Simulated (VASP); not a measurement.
Crystal: InHg.

```
In Hg
1.0
     0.00000    3.06885    3.06885
     3.06885    0.00000    3.06885
     3.06885    3.06885    0.00000
In Hg
1 1
Direct
  0.00000 0.00000 0.00000
  0.50000 0.50000 0.50000
```

The cell was built by a generator and needn't be a form met in nature.

| Item | Value |
| --- | --- |
| Program | VASP 6.6.1 |
| Task | relaxation of cell and atoms |
| Functional | revPBE |
| Potentials or basis | VASP PAW PBE potentials, release 64 (In_d, Hg) |
| Cutoff | 600 eV |
| k mesh | 8 × 8 × 8 |
| Occupations | fermi-dirac, width 0.05 eV |
| Spin | no spin polarisation |

At the start: pressure 1.5 GPa; volume 28.90 Å³/atom.

Task: How do energy, volume and symmetry change on relaxing?

Result: Over 6 steps the energy falls by 8.6 meV/atom and the volume is 30.70 Å³/atom (+6.2 %); space group Fm-3m (No. 225, to 0.05 Å).

Step by step:
```
step  energy change (eV)  largest force (eV/Å)  pressure (GPa)  volume (Å³)
   1              0.0000                0.0000            1.53        57.80
   2             -0.0151                0.0000            0.63        60.14
   3             -0.0169                0.0000           -0.11        61.93
   4             -0.0172                0.0000           -0.09        61.64
   5             -0.0168                0.0000            0.20        60.84
   6             -0.0172                0.0000            0.03        61.40
```

Final structure:
```xyz
2
Lattice="0.0000 3.1312 3.1312 3.1312 0.0000 3.1312 3.1312 3.1312 0.0000" Properties=species:S:1:pos:R:3 pbc="T T T"
In    0.0000    0.0000    0.0000
Hg    3.1312    3.1312    3.1312
```

Caveat: the PAW data sets were made with another functional, which shifts forces and pressure a little.

Time and hardware: the revPBE cell relaxation behind this (2 atoms in its input) took 69 s of wall time on one MPI rank of Intel Xeon 6975P-C (Granite Rapids). Command: `mpirun -np 1 vasp_std > vasp.out`. The host was shared, so the time is rough.
